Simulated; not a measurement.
A crystal relaxed with r2SCAN has space group P-4m2 (No. 115) and a = 3.435 Å, c = 9.802 Å.

```json
{"atom": "Ga", "site": "1a", "x": "0.0000", "y": "0.0000", "z": "0.0000"}
{"atom": "Xx", "site": "2g", "x": "0.0000", "y": "0.5000", "z": "0.1033"}
{"atom": "In", "site": "2f", "x": "0.5000", "y": "0.5000", "z": "0.2359"}
{"atom": "Xx", "site": "2g", "x": "0.5000", "y": "0.0000", "z": "0.3679"}
{"atom": "In", "site": "1d", "x": "0.0000", "y": "0.0000", "z": "0.5000"}
```

The r2SCAN gap is direct at Γ: 0.19 eV. HSE06 gives a direct gap of 0.88 eV at Γ. PBE gives a gap of zero: filled and empty bands touch at Γ. Meshes: r2SCAN 8×8×4, HSE06 4×4×2, PBE 8×8×4.

Problem. Which element is Xx?
A. Sb
B. N
C. As
D. Bi

Solution. B. Xx is N: an ordered 8-atom cell of In₃GaN₄ on the zincblende lattice (P-4m2). Ga is surrounded by 4 N at 1.99 Å; N is surrounded by 2 Ga at 1.99 Å and 2 In at 2.15 Å; In is surrounded by 4 N at 2.15 Å; N is surrounded by 4 In at 2.15 Å.

The cell comes from a prototype generator: it can be a known phase or a hypothetical one. Spin polarisation is off.

No spin-orbit coupling is included; it can move band edges with weight on the heavy atoms by tenths of an eV.

The meshes of the hybrids are coarse, so their gaps aren't converged to the digits shown.

Wall-clock times with 8 atoms in the input: PBE band structure, 3.8 s; r2SCAN single point, 5.5 s; r2SCAN relaxation, 9.8 s; PBE relaxation, 17 s; HSE06 single point, 31 s. They ran on 4 threads of AMD EPYC 9R45 (Zen 5). This isn't a like-for-like benchmark. The hosts were shared, so the times are rough. The program was a development build.
